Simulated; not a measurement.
# What a trial cell of Cs₂Pt relaxes into

The calculation used an electronic-structure code, DFT PBE, scalar-relativistic, plane waves, PAW. Cutoff 420 eV, Γ-centred k mesh, Gaussian smearing, no spin polarisation in the final step.

The start puts Cs₂Pt on the anti-rutile structure type (P4_2/mnm, No. 136), with Pt in place of Ti, Cs in place of O, at a guessed volume.

```xyz
6
Lattice="7.1762 0.0000 0.0000 0.0000 7.1762 0.0000 0.0000 0.0000 4.6222" Properties=species:S:1:pos:R:3 pbc="T T T"
Cs    2.1959    2.1959    0.0000
Cs    1.3922    5.7840    2.3111
Cs    4.9803    4.9803    0.0000
Cs    5.7840    1.3922    2.3111
Pt    0.0000    0.0000    0.0000
Pt    3.5881    3.5881    2.3111
```

Cell and atoms relax at zero pressure; the relaxation can't lower the symmetry of the start. After a coarse first stage the cell is made exact in the group found at 0.06 Å.

The zero of energy is the elements' standard structures at the same level; no fitted shifts are applied.

Which crystal results?

It keeps P4_2/mnm (No. 136). The result has the rutile structure. Conventional cell: a = 7.823 Å, c = 5.412 Å. Around Cs lie 3 Pt at 3.42–3.43 Å; Pt has 6 Cs at 3.42–3.43 Å.

```
Cs Pt
1.0
     7.82259    0.00000    0.00000
     0.00000    7.82259    0.00000
     0.00000    0.00000    5.41156
Cs Pt
4 2
Direct
  0.31045 0.31045 0.00000
  0.18955 0.81045 0.50000
  0.68955 0.68955 0.00000
  0.81045 0.18955 0.50000
  0.00000 0.00000 0.00000
  0.50000 0.50000 0.50000
```

What are its volume, energy, density and gap?

The volume per atom is 55.19 Å³, the density is 4.62 g/cm³ and the energy over the elements is 0.017 eV/atom. The gap on the 4×4×6 mesh is 1.23 eV.

The final run used a 4×4×6 mesh on its 6-atom cell and 0.02 eV smearing. Spin–orbit coupling is left out. A structure relaxed within its symmetry needn't be a true minimum.

Cost: 3 runs of about 3.6 core-minutes in all, on Intel Xeon Platinum 8488C (Sapphire Rapids) (shared hosts).